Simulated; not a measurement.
Level of theory: DFT PBE+D3(BJ), scalar-relativistic, plane waves, PAW. Cutoff 420 eV, Γ-centred 12×12×4 mesh (6-atom cell), Gaussian smearing of 0.10 eV, no spin polarisation.

Formation energies are uncorrected and count from the elements' standard states at the same level.

Q: Suggest a trial structure for a hexagonal metal that holds Sn and 1 more element, with a formation energy near −0.14 eV/atom and a density near 6.79 g/cm³, in a cell of 6 atoms.

A: SnTe2, space group P6_3mc (No. 186). Sn has 6 Te at 2.99–3.02 Å; around Te on its first site lie 3 Sn at 2.99 Å and 3 Te at 3.44 Å; around Te on its second site lie 3 Sn at 3.02 Å and 3 Te at 3.44 Å.

```yaml
crystal:
  lattice:
    - [4.19109, 0.00000, 0.00000]
    - [-2.09555, 3.62959, 0.00000]
    - [0.00000, 0.00000, 12.01588]
  atoms:
    - { symbol: Sn, position: [0.33333, 0.66667, 0.12021] }
    - { symbol: Sn, position: [0.66667, 0.33333, 0.62021] }
    - { symbol: Te, position: [0.66667, 0.33333, 0.97432] }
    - { symbol: Te, position: [0.00000, 0.00000, 0.27126] }
    - { symbol: Te, position: [0.33333, 0.66667, 0.47432] }
    - { symbol: Te, position: [0.00000, 0.00000, 0.77126] }
```

The volume per atom is 30.46 Å³, the density is 6.79 g/cm³ and the formation energy is −0.14 eV/atom. The gap on the 12×12×4 mesh of the 6-atom cell is 0 eV (a metal).

The cell was found from a structure generator's guess, not taken from experiment. The answer needn't be unique; the calculation gave this one.

These runs have no spin–orbit coupling, which can matter for Te. Symmetry constrained the relaxation, so the result can be a saddle point.

Wall-clock times with 6 atoms in the input, where recorded: PBE+D3(BJ) single point, 2.5 s; PBE+D3(BJ) cell relaxation, 27 s. They ran on 4 threads of Intel Xeon Platinum 8488C (Sapphire Rapids). Launch command: `dft run input.yaml --threads 4 --pin off --max-ram 8192MiB --backend cpu --events-out ev --progress --plain --runs-dir out`. Each time covers all that its run computed. The hosts were shared, and the program was a development build.
